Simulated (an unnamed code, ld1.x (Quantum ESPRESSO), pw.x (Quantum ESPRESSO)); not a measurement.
**Equation-of-state test of one RRKJ potential (aluminium)**

* Element: aluminium (Al)
* Generator: ld1.x (Quantum ESPRESSO) 7.5
* Type: norm-conserving RRKJ (Kleinman–Bylander form)
* Functional: PBE
* Relativity: scalar-relativistic
* Frozen core: [Ne]
* Valence charge: 3
* Reference configuration: 3s2 3p1
* Partial waves: 3p (bound): rc 2.55 bohr; 3d channel at 0.05 Ry: rc 2.10 bohr; 3s (bound): rc 2.15 bohr
* Local potential: the s channel
* Core correction: Bessel-smoothed model core, default radius (core density twice the valence density)
* rho0: 0.02

Crystal test: bcc Al in pw.x 7.5, no spin, 14³ k-points, Fermi–Dirac smearing 0.01 Ry, cutoffs 50/200 Ry. The reference is all-electron LAPW (unnamed code) with the same functional, mesh and smearing; V0 and B0 come from Birch–Murnaghan fits to the pressures at five volumes. Errors are pseudo minus all-electron; Δ is the rms difference of the E(V) curves that follow from these fits, minima aligned, over ±6 % about the mean V0. Mesh and smearing are coarse, so the numbers serve the comparison and aren't converged zero-temperature values; the lattice is a test structure that the element need not adopt.

All-electron: a0 = 3.237 Å (V0 = 16.96 Å³/atom), B0 = 68.4 GPa.

**Question.** How far does the potential miss the all-electron equation of state?

**Answer.** mean pressure error (GPa): -0.77; a0 (Å): 3.225; a0 error (%): -0.38; B0 error (%): +0.6; Δ (meV/atom): 2.9.

| V (Å³/atom) | P all-electron (GPa) | P pseudo (GPa) |
| --- | --- | --- |
| 16.098 | 4.02 | 3.09 |
| 16.521 | 1.91 | 1.08 |
| 16.945 | 0.07 | -0.69 |
| 17.369 | -1.53 | -2.23 |
| 17.792 | -2.94 | -3.57 |

**Question.** At the middle volume, how do free energy and pressure move when the wave cutoff is lowered (ecutrho kept at four times it)?

**Answer.**

| cutoff (Ry) | shift of F (meV/atom) | shift of P (GPa) |
| --- | --- | --- |
| 22 | +14.2 | -0.36 |
| 30 | +1.9 | -0.10 |
| 40 | +1.0 | -0.00 |

The 8 pw.x runs together took about 36 s on one core of a shared server CPU.
